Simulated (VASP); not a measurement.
Write the native input for VASP 6.6.1 that does the following.

```yaml
Task: single point
Functional: r2SCAN
Potentials_or_basis: VASP PAW PBE potentials, release 64 (Tb, N)
Cutoff: 520 eV
k_mesh: 7 × 7 × 7
Occupations: gaussian, width 0.05 eV
Spin: collinear spin, twin_end start
Starting_moments: "[6.57, -0.06] μB"
Dipole_correction: no
Further_INCAR_settings: ALGO = Normal; EDIFF = 1e-06; NBANDS = 23
```

Crystal: TbN.

```
Tb N
1.0
     0.00000    2.46650    2.46650
     2.46650    0.00000    2.46650
     2.46650    2.46650    0.00000
Tb N
1 1
Direct
  0.50000 0.50000 0.50000
  0.00000 0.00000 0.00000
```

The cell comes from a database or a generator and needn't be the stable form of this composition.

These files were run (other wordings do the same):

POSCAR

```
TbN
1.0
    0.0000000000      2.4665025100      2.4665025100
    2.4665025100      0.0000000000      2.4665025100
    2.4665025100      2.4665025100      0.0000000000
Tb N
1 1
Direct
    0.5000000000      0.5000000000      0.5000000000
    0.0000000000      0.0000000000      0.0000000000
```

INCAR.step1

```
PREC     = Accurate       # precision mode
ENCUT    = 520            # plane-wave cutoff, eV
ISMEAR   = 0              # smearing method
SIGMA    = 0.05           # smearing width, eV
LREAL    = F              # projectors in reciprocal space
LASPH    = T              # aspherical terms in the spheres
NELM     = 150            # most SCF steps
ISPIN    = 2              # spin polarisation
MAGMOM   = 6.57 -0.06     # initial moments
LMAXMIX  = 6              # l up to which the mixer works
NBANDS   = 23             # bands
GGA      = PE             # functional
ALGO     = Normal         # electronic algorithm
EDIFF    = 1E-4           # SCF threshold, eV
LWAVE    = T              # write WAVECAR
LCHARG   = F              # write CHGCAR
```

INCAR.step2

```
PREC     = Accurate       # precision mode
ENCUT    = 520            # plane-wave cutoff, eV
EDIFF    = 1E-6           # SCF threshold, eV
ISMEAR   = 0              # smearing method
SIGMA    = 0.05           # smearing width, eV
LREAL    = F              # projectors in reciprocal space
LASPH    = T              # aspherical terms in the spheres
NELM     = 150            # most SCF steps
ALGO     = Normal         # electronic algorithm
ISIF     = 2              # what is computed and relaxed
LWAVE    = F              # write WAVECAR
LCHARG   = F              # write CHGCAR
ISPIN    = 2              # spin polarisation
MAGMOM   = 6.57 -0.06     # initial moments
LORBIT   = 11             # projections on sites
LMAXMIX  = 6              # l up to which the mixer works
METAGGA  = R2SCAN         # meta-GGA
LMIXTAU  = T            
NBANDS   = 23             # bands
ISTART   = 1
```

KPOINTS

```
Automatic mesh
0
Gamma
  7 7 7
```

Potentials or basis: VASP PAW PBE potentials, release 64 (Tb, N).

Run with:

```console
$ cat potpaw_PBE.64/Tb/POTCAR potpaw_PBE.64/N/POTCAR > POTCAR
$ cp INCAR.step1 INCAR
$ mpirun -np 1 vasp_std > vasp.out
$ cp INCAR.step2 INCAR
$ mpirun -np 1 vasp_std > vasp.out
```

It gave:

```yaml
Pressure: -2.8 GPa
Band_gap_on_the_k_mesh: none (metal or under the smearing width)
Net_moment: 6.03 μB per cell
Site_moments: Tb +5.88; N -0.06 μB
Valence_electrons_inside_the_program's_atomic_spheres: Tb 16.24; N 3.68
```

Caveat: the magnetic or orbital state may not be the lowest; the PAW data sets were made with another functional, which shifts forces and pressure a little; spin-orbit coupling is left out, which moves the levels of the heavy elements; without U or exact exchange the f levels are misplaced, which can close gaps and shift moments and volumes.

Wall time 4.8 min on 1 thread of Intel(R) Xeon(R) Platinum 8259CL CPU @ 2.50GHz (Skylake/Cascade Lake) (shared host), peak memory 0.2 GiB.
